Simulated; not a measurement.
The elements of this relaxed trial crystal are hidden behind letters.

```
lattice vectors (Å)
   3.2320   -4.5749    0.0000
   3.2320    4.5749    0.0000
   0.0000    0.0000    3.2342
fractional positions
X 0.0000 0.0000 0.0000
Z 0.5000 0.5000 0.0000
Z 0.5000 0.0000 0.5000
Z 0.0000 0.5000 0.5000
Q 0.7704 0.2296 0.0000
Q 0.7656 0.7656 0.5000
Q 0.2296 0.7704 0.0000
Q 0.2344 0.2344 0.5000
```

Theory: DFT PBE, scalar-relativistic, plane waves, PAW. The final run on the 8-atom cell used 420 eV, a Γ-centred 8×8×12 mesh, 0.01 eV smearing and no spin polarisation.

| Item | Value |
| --- | --- |
| Space group | Cmmm (No. 65) |
| Conventional cell | a = 6.464 Å, b = 9.150 Å, c = 3.234 Å |
| Volume per atom | 11.96 Å³ |
| Density | 7.42 g/cm³ |
| Formation energy | +0.085 eV/atom |
| Gap on the 8×8×12 mesh of the 8-atom cell | 0.29 eV |

Energies are uncorrected and count from the elements' standard states at the same level.

Question: X is a p-block element of period 3, Z is a p-block element of period 5 and Q is a p-block element of period 2. Which elements are they?

Answer: X = Al, Z = In, Q = N, so the formula is AlIn3N4. Density times volume gives a mean mass of 7.42 × 11.96/1.6605 = 53.4 u per atom, and this set has 53.4 u. Around Al lie 6 N at 2.10–2.22 Å; In on a site of symmetry mmm is surrounded by 6 N at 2.36–2.47 Å; N on a site of symmetry m2m has 1 Al at 2.10 Å, 4 In at 2.29 Å and 1 In at 2.47 Å; 2 more sites not described. Other sets within the hints have nearly the same mass, so mass alone doesn't settle it; this one was computed.

Kohn–Sham gaps at this level usually fall short of measured ones. Symmetry constrained the relaxation, so the result can be a saddle point. Another cell of AlIn3N4 relaxed alike, in P-43m, lies 287 meV/atom lower, so this cell isn't the stable form at this level.

Wall time of the runs with 8 atoms in the input, where recorded: PBE single point (2 runs), 3.3 to 15 s each; PBE cell relaxation (3 runs), 13 s to 1.7 min each. They ran on one thread of AMD EPYC 9R45 (Zen 5). Launch command: `dft run input.yaml --threads 1 --pin off --max-ram 2560MiB --backend cpu --events-out ev --progress --plain --runs-dir out`. This isn't a like-for-like benchmark. The hosts were shared, and the program was a development build.
